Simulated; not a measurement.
A 12-atom cell of Zr₃SnO₈ built on the cubic fluorite structure (relaxed group Cmmm) at its r2SCAN geometry, run in a plane-wave code at 4 levels of theory. Note: simulated data, non-magnetic, for a generated structure that need not be the stable one.

The PBE+SOC input:
```yaml
crystal:
  lattice:
    - [3.6185951851, -5.087308383, 0.0]
    - [3.6185951851, 5.087308383, 0.0]
    - [0.0, 0.0, 3.5744801847]
  atoms:
    - { symbol: Sn, position: [0.0, 0.0, 0.0] }
    - { symbol: O, position: [0.3738122568, 0.6261877432, 0.5] }
    - { symbol: O, position: [0.1236112409, 0.8763887591, 0.5] }
    - { symbol: Zr, position: [0.5, 0.0, 0.5] }
    - { symbol: O, position: [0.8759164347, 0.6273887703, 0.0] }
    - { symbol: O, position: [0.6273887703, 0.8759164347, 0.0] }
    - { symbol: Zr, position: [0.0, 0.5, 0.5] }
    - { symbol: O, position: [0.3726112297, 0.1240835653, 0.0] }
    - { symbol: O, position: [0.1240835653, 0.3726112297, 0.0] }
    - { symbol: Zr, position: [0.5, 0.5, 0.0] }
    - { symbol: O, position: [0.8763887591, 0.1236112409, 0.5] }
    - { symbol: O, position: [0.6261877432, 0.3738122568, 0.5] }
kpoints:
  mp_grid: { grid: [4, 4, 8] }
  band_path:
    path:
      - [0.0, 0.0, 0.0]
      - [-0.5, 0.5, 0.0]
      - [-0.3764864144, 0.6235135856, 0.0]
      - [0.3764864144, 0.3764864144, 0.0]
      - [0.0, 0.0, 0.5]
      - [0.3764864144, 0.3764864144, 0.5]
      - [-0.3764864144, 0.6235135856, 0.5]
      - [-0.5, 0.5, 0.5]
      - [0.0, 0.5, 0.0]
    npoints: 1
hamiltonian:
  xc: pbe
scf:
  occupations: { method: fixed }
  n_extra_bands: 14
magnetization:
  noncollinear: true
  spin_orbit: true
output:
  forces: true
  stress: true
  eigenvalues: true
  write_density: true
  write_potential: true
  elf: true
  volumetric_format: npy
```

Main results, then, where recorded, the levels near the gap in eV from the Fermi energy (columns number the bands from 0), one row a point of the path (Γ, Y, C₀, Σ₀, Z, A₀, E₀, T, S):
```
Crystal: 12 atoms, lattice volume = 131.605 Å³
Symmetry: 8 space group operations + 8 with time reversal
Magnetic group: BNS 65.482 (UNI 580)
```
```
Basis set: ecut = 420 eV, 2535 PW (Γ)
k-points: 35 of 128
SCF converged after 10 iterations
Free energy (F): -23134.164339 eV
Fermi energy:    12.029654 eV
--- Forces (eV/Å), atoms counted from 1 ---
  atom   1  Sn      0.00000      0.00000      0.00000
  atom   2  O       0.00000      0.01362      0.00000
  atom   3  O       0.00000    -0.18162      0.00000
  atom   4  Zr      0.00000      0.00000      0.00000
  atom   5  O     -0.12504    -0.09021      0.00000
  atom   6  O     -0.12504      0.09021      0.00000
  atom   7  Zr      0.00000      0.00000      0.00000
  atom   8  O       0.12504    -0.09021      0.00000
  atom   9  O       0.12504      0.09021      0.00000
  atom  10  Zr      0.00000      0.00000      0.00000
  atom  11  O       0.00000      0.18162      0.00000
  atom  12  O       0.00000    -0.01362      0.00000
--- Stress (GPa, compression-positive) ---
        5.245075       0.000000       0.000000
        0.000000       5.165743       0.000000
        0.000000       0.000000       5.105944
  P = ⅓ Tr σ = 5.1723 GPa (51.723 kbar)
```

With PBE+SOC the gap is 2.25 eV and direct, at T.

Task: Another run on the same cell gave
```
Basis set: ecut = 500 eV, 3371 PW (Γ)
k-points: 35 of 128
SCF converged after 8 iterations
Free energy (F): -23189.388686 eV
Fermi energy:    11.700243 eV
--- Forces (eV/Å), atoms counted from 1 ---
  atom   1  Sn      0.00000      0.00000      0.00000
  atom   2  O       0.00000      0.00074      0.00000
  atom   3  O       0.00000      0.00130      0.00000
  atom   4  Zr      0.00000      0.00000      0.00000
  atom   5  O     -0.00072    -0.00068      0.00000
  atom   6  O     -0.00072      0.00068      0.00000
  atom   7  Zr      0.00000      0.00000      0.00000
  atom   8  O       0.00072    -0.00068      0.00000
  atom   9  O       0.00072      0.00068      0.00000
  atom  10  Zr      0.00000      0.00000      0.00000
  atom  11  O       0.00000    -0.00130      0.00000
  atom  12  O       0.00000    -0.00074      0.00000
--- Stress (GPa, compression-positive) ---
       -0.000520       0.000000       0.000000
        0.000000       0.009387       0.000000
        0.000000       0.000000       0.030435
  P = ⅓ Tr σ = 0.0131 GPa (0.131 kbar)
```
```tsv
band_44	band_45	band_46	band_47	band_48	band_49	band_50	band_51
-0.914	-0.683	-0.682	-0.635	-0.009	2.921	4.030	4.064
-0.985	-0.932	-0.627	-0.385	-0.161	3.424	4.269	4.500
-1.102	-0.803	-0.730	-0.553	-0.258	3.532	4.380	4.577
-1.102	-0.803	-0.730	-0.553	-0.258	3.532	4.380	4.577
-0.955	-0.533	-0.337	-0.226	-0.216	4.359	4.418	4.524
-1.003	-0.983	-0.676	-0.264	-0.246	2.945	4.358	4.684
-1.003	-0.983	-0.676	-0.264	-0.246	2.945	4.358	4.684
-1.110	-1.057	-0.652	-0.016	0.000	2.746	4.275	4.613
-1.221	-1.147	-0.958	-0.955	-0.704	3.875	4.280	4.408
```
Which level of theory and mesh gave it?

Result: It is r2SCAN, on 4×4×8; the blocks that differ from the first input, but for the band path:
```yaml
hamiltonian:
  xc: r2scan
scf:
  occupations: { method: fixed }
  n_extra_bands: 7
```
(magnetization left out)
The r2SCAN gap is direct at T: 2.75 eV. The mean stress is close to zero (0.01 GPa).

Task: Another run on the same cell gave
```
Basis set: ecut = 420 eV, 2535 PW (Γ)
k-points: 21 of 64
hybrid outer 1: dexx = +7.285e-2 eV, tail = 2.24e-4 eV
hybrid outer 2: dexx = +8.318e-6 eV, tail = 8.23e-8 eV, Δε = 3.85e-3 eV, ΔF = 1.86e-3 eV/Å
hybrid outer 3: dexx = +3.874e-9 eV, tail = 2.30e-9 eV, Δε = 5.00e-5 eV, ΔF = 8.32e-5 eV/Å
hybrid SCF converged: 3 outer / 16 inner (+4 warm-up)
Free energy (F): -23139.705931 eV
Fermi energy:    11.011907 eV
--- Forces (eV/Å), atoms counted from 1 ---
  atom   1  Sn      0.00000      0.00000      0.00000
  atom   2  O       0.00000    -0.01068      0.00000
  atom   3  O       0.00000    -0.02047      0.00000
  atom   4  Zr      0.00000      0.00000      0.00000
  atom   5  O     -0.02918    -0.02268      0.00000
  atom   6  O     -0.02918      0.02268      0.00000
  atom   7  Zr      0.00000      0.00000      0.00000
  atom   8  O       0.02918    -0.02268      0.00000
  atom   9  O       0.02918      0.02268      0.00000
  atom  10  Zr      0.00000      0.00000      0.00000
  atom  11  O       0.00000      0.02047      0.00000
  atom  12  O       0.00000      0.01068      0.00000
--- Stress (GPa, compression-positive) ---
       -2.833615       0.000000       0.000000
        0.000000      -2.816523       0.000000
        0.000000       0.000000      -2.786382
  P = ⅓ Tr σ = -2.8122 GPa (-28.122 kbar)
```
```tsv
band_44	band_45	band_46	band_47	band_48	band_49	band_50	band_51
-0.941	-0.738	-0.733	-0.693	-0.015	3.865	5.138	5.174
-1.042	-0.994	-0.697	-0.425	-0.180	4.428	5.393	5.660
-1.172	-0.875	-0.791	-0.601	-0.279	4.548	5.509	5.734
-1.172	-0.875	-0.791	-0.601	-0.279	4.548	5.509	5.734
-1.018	-0.531	-0.375	-0.255	-0.218	5.488	5.542	5.664
-1.067	-1.031	-0.688	-0.305	-0.241	3.925	5.471	5.847
-1.067	-1.031	-0.688	-0.305	-0.241	3.925	5.471	5.847
-1.170	-1.105	-0.654	-0.032	0.000	3.713	5.381	5.773
-1.313	-1.217	-1.019	-1.008	-0.760	4.887	5.398	5.527
```
Which level of theory and mesh gave it?

Result: It is HSE06, judged by the exchange loop and the size of the gap (a near hybrid could fit too), on 4×4×4; the blocks that differ from the first input, but for the band path:
```yaml
kpoints:
  mp_grid: { grid: [4, 4, 4] }
hamiltonian:
  xc: hse06
scf:
  occupations: { method: fixed }
  n_extra_bands: 7
```
(magnetization left out)
The HSE06 gap is direct at T: 3.71 eV. With the atoms held, the mean pressure is -2.8 GPa (compression positive). (The program warns that its thresholds are loose for a hybrid's stress.)

PBE0. Against the first input these blocks differ (the band path and keys that only write files left aside):
```yaml
kpoints:
  mp_grid: { grid: [4, 4, 4] }
hamiltonian:
  xc: pbe0
scf:
  occupations: { method: fixed }
  n_extra_bands: 7
```
(magnetization left out)

```
Basis set: ecut = 420 eV, 2535 PW (Γ)
k-points: 21 of 64
Exchange kernel: α = 0.2500, full range, Wigner–Seitz truncation, v(0) = 13828.2759 eV·Å³, q-mesh 4×4×4
hybrid outer 1: dexx = +9.795e-2 eV, tail = 2.05e-4 eV
hybrid outer 2: dexx = +1.147e-5 eV, tail = 1.16e-7 eV, Δε = 3.93e-3 eV, ΔF = 1.81e-3 eV/Å
hybrid outer 3: dexx = +4.896e-9 eV, tail = 3.99e-9 eV, Δε = 6.54e-5 eV, ΔF = 1.51e-4 eV/Å
hybrid SCF converged: 3 outer / 16 inner (+4 warm-up)
Free energy (F): -23138.873088 eV
Fermi energy:    10.626064 eV
--- Forces (eV/Å), atoms counted from 1 ---
  atom   1  Sn      0.00000      0.00000      0.00000
  atom   2  O       0.00000    -0.01028      0.00000
  atom   3  O       0.00000    -0.01466      0.00000
  atom   4  Zr      0.00000      0.00000      0.00000
  atom   5  O     -0.02447    -0.01918      0.00000
  atom   6  O     -0.02447      0.01918      0.00000
  atom   7  Zr      0.00000      0.00000      0.00000
  atom   8  O       0.02447    -0.01918      0.00000
  atom   9  O       0.02447      0.01918      0.00000
  atom  10  Zr      0.00000      0.00000      0.00000
  atom  11  O       0.00000      0.01466      0.00000
  atom  12  O       0.00000      0.01028      0.00000
--- Stress (GPa, compression-positive) ---
       -2.770975       0.000000       0.000000
        0.000000      -2.749255       0.000000
        0.000000       0.000000      -2.720817
  P = ⅓ Tr σ = -2.7470 GPa (-27.470 kbar)
```
```tsv
band_44	band_45	band_46	band_47	band_48	band_49	band_50	band_51
-0.947	-0.734	-0.726	-0.689	-0.010	4.610	5.900	5.937
-1.047	-0.995	-0.699	-0.424	-0.178	5.181	6.156	6.428
-1.176	-0.877	-0.792	-0.601	-0.279	5.302	6.275	6.505
-1.176	-0.877	-0.792	-0.601	-0.279	5.302	6.275	6.505
-1.024	-0.536	-0.376	-0.246	-0.219	6.252	6.311	6.434
-1.076	-1.039	-0.691	-0.299	-0.242	4.680	6.236	6.617
-1.076	-1.039	-0.691	-0.299	-0.242	4.680	6.236	6.617
-1.180	-1.115	-0.659	-0.023	0.000	4.466	6.145	6.541
-1.316	-1.225	-1.019	-1.012	-0.765	5.647	6.164	6.293
```

PBE0 gives a direct gap of 4.47 eV at T. The mean pressure at these positions is -2.7 GPa, compression counted positive. (The program warns that its thresholds are loose for a hybrid's stress.)

The hybrids run on coarser meshes, which limits their stresses and small splittings of levels.

Totals of different functionals, or with and without spin-orbit coupling, can't be compared.

Only the levels marked +SOC include spin-orbit coupling.

Run times: 7 timed runs behind this (inputs of 12 atoms) needed 14 to 99 s of wall time each (median 14 s), on one NVIDIA H100 GPU, with 2 threads of AMD EPYC 7R13 (Zen 3). For example: r2SCAN single point, 14 s; r2SCAN relaxation, 14 s; PBE band structure, 14 s; PBE relaxation, 17 s; PBE0 single point, 74 s; HSE06 single point, 99 s. The times give a sense of scale, and aren't a controlled comparison. The hosts were shared, and the program was a development build.
